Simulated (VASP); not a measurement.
# Sc: energy at fixed spin moment

Sc, I4/mmm (no. 139), 1 atom in the cell. PBE, fixed spin moment; PAW potentials Sc_sv (PBE set).

The cell is changed on purpose: volume scaled by 1.03.

Volume against the source cell: 1.03.

## Input

INCAR.step1:
```
SYSTEM = Sc
ALGO = Normal
EDIFF = 1E-7
ENCUT = 450
GGA = PE
ISIF = 2
ISMEAR = 1
ISPIN = 2
LASPH = .TRUE.
LCHARG = .FALSE.
LMAXMIX = 4
LORBIT = 11
LREAL = .FALSE.
LWAVE = .FALSE.
MAGMOM = 0
NELM = 200
NUPDOWN = 0.0
PREC = Accurate
SIGMA = 0.1
```

INCAR.step2, as INCAR.step1 but for:
```
- MAGMOM = 0
- NUPDOWN = 0.0
+ MAGMOM = 0.13
+ NUPDOWN = 0.13
```

INCAR.step3 to INCAR.step9 change the same tags again: MAGMOM = 0.26, 0.39, 0.52, 0.65, 0.78, 0.91, 1.04; NUPDOWN = 0.26, 0.39, 0.52, 0.65, 0.78, 0.91, 1.04.

INCAR.step10, as INCAR.step9 but for:
```
- NUPDOWN = 1.04
```

KPOINTS:
```
k-points
0
Gamma
  16 16 16
```

POSCAR:
```
Sc
1.0
   -1.9361889530      1.9361889530      1.7346100763
    1.9361889530     -1.9361889530      1.7346100763
    1.9361889530      1.9361889530     -1.7346100763
Sc
1
Direct
    0.0000000000      0.0000000000      0.0000000000
```

Commands (each step's output is kept before the next begins):
```
cat potpaw_PBE.64/Sc_sv/POTCAR > POTCAR
cp INCAR.step1 INCAR
mpirun -np 4 vasp_std > vasp.out
rm WAVECAR CHG
cp INCAR.step2 INCAR
mpirun -np 4 vasp_std > vasp.out
rm WAVECAR CHG
cp INCAR.step3 INCAR
mpirun -np 4 vasp_std > vasp.out
rm WAVECAR CHG
cp INCAR.step4 INCAR
mpirun -np 4 vasp_std > vasp.out
rm WAVECAR CHG
cp INCAR.step5 INCAR
mpirun -np 4 vasp_std > vasp.out
rm WAVECAR CHG
cp INCAR.step6 INCAR
mpirun -np 4 vasp_std > vasp.out
rm WAVECAR CHG
cp INCAR.step7 INCAR
mpirun -np 4 vasp_std > vasp.out
rm WAVECAR CHG
cp INCAR.step8 INCAR
mpirun -np 4 vasp_std > vasp.out
rm WAVECAR CHG
cp INCAR.step9 INCAR
mpirun -np 4 vasp_std > vasp.out
rm WAVECAR CHG
cp INCAR.step10 INCAR
mpirun -np 4 vasp_std > vasp.out
```

## Result

- Moment at the minimum, by a parabola in the squared moment through the lowest point and its neighbours (muB per cell): 0.12
- Energy there by the same parabola, against the smallest moment (meV/atom): 0.0
- Moment left free (muB per cell): 0.12
- Energy at the first moment above zero (meV/atom): 0.0

Energy at fixed total moment:

| Moment (muB per cell) | Energy (meV/atom) | Pressure (GPa) |
|---|---|---|
| 0.00 | 0.0 | -2.2 |
| 0.13 | -0.0 | -2.2 |
| 0.26 | 0.2 | -2.2 |
| 0.39 | 1.1 | -2.2 |
| 0.52 | 2.9 | -2.1 |
| 0.65 | 6.2 | -2.0 |
| 0.78 | 13.2 | -1.9 |
| 0.91 | 25.4 | -1.6 |
| 1.04 | 44.2 | -1.3 |

VASP 6.6.1 took 437 s on 4 cores (Intel Xeon Platinum 8259CL @ 2.50GHz (Skylake/Cascade Lake)), a shared host.
